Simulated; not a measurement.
## SeO2: O-17 NMR of the central transition

Cell: a COD entry whose atoms were relaxed with PBE, the cell held.

```cif
data_SeO2
_symmetry_space_group_name_H-M 'P4_2/mbc'
_symmetry_Int_Tables_number 135
_cell_length_a 8.3530
_cell_length_b 8.3530
_cell_length_c 5.0510
_cell_angle_alpha 90.000
_cell_angle_beta 90.000
_cell_angle_gamma 90.000
loop_
_atom_site_label
_atom_site_type_symbol
_atom_site_symmetry_multiplicity
_atom_site_Wyckoff_symbol
_atom_site_fract_x
_atom_site_fract_y
_atom_site_fract_z
Se Se 8 h 0.1301 0.2112 0.0000
O9 O 8 g 0.3684 0.8684 0.2500
O17 O 8 h 0.4361 0.3261 0.0000
```

One atom of each set is listed.

Computed with an electronic-structure code: DFT, r2SCAN, plane waves and PAW, scalar-relativistic, 500 eV cutoff, Γ-centred 3×3×4 k-points, Fermi–Dirac smearing 0.02 eV.

O-17 has I = 5/2 and Q = -25.58 mb (Pyykkö 2018); at 35.2 T its Larmor frequency is ν₀ = 203.3 MHz. Only the quadrupole interaction is simulated: positions count from each site's isotropic chemical shift, and J coupling is left out, as are shift anisotropy and dipolar coupling, which fast spinning averages.

(1) Give C_Q, η, the quadrupolar product P_Q = |C_Q|(1 + η²/3)^½, the second-order isotropic shift and the breadth of the pattern (fast magic-angle spinning) for each O site.

Results:

(1) 

```csv
site,first shell,C_Q (MHz),η,P_Q (MHz),δ_QIS (ppm),breadth (kHz)
O9,"2 Se at 1.82 Å, angle 119°",9.47,0.91,10.7,-16.7,7.54
O17,1 Se at 1.65 Å,-8.75,0.31,8.89,-11.5,5.37
```

δ_QIS = −(ν_Q²/30ν₀²)[I(I+1) − 3/4](1 + η²/3) × 10⁶ ppm with ν_Q = 3|C_Q|/[2I(2I−1)]; it falls as 1/B₀² in ppm, and the breadth as 1/B₀ in kHz.

At O17 V_zz points along its bond to Se (within 2°).

The largest force is 0.8 eV/Å, so the atoms aren't at the calculated equilibrium and relaxing them would move these values.

The run took 1.8 min of wall time (1.8 min of CPU time) and 1.5 GiB at its peak, on 1 thread of Arm Neoverse V1 (aarch64; 8 cores open to the job, memory cap 3.0 GiB, no GPU), a shared host with a load of 0.6 a core.
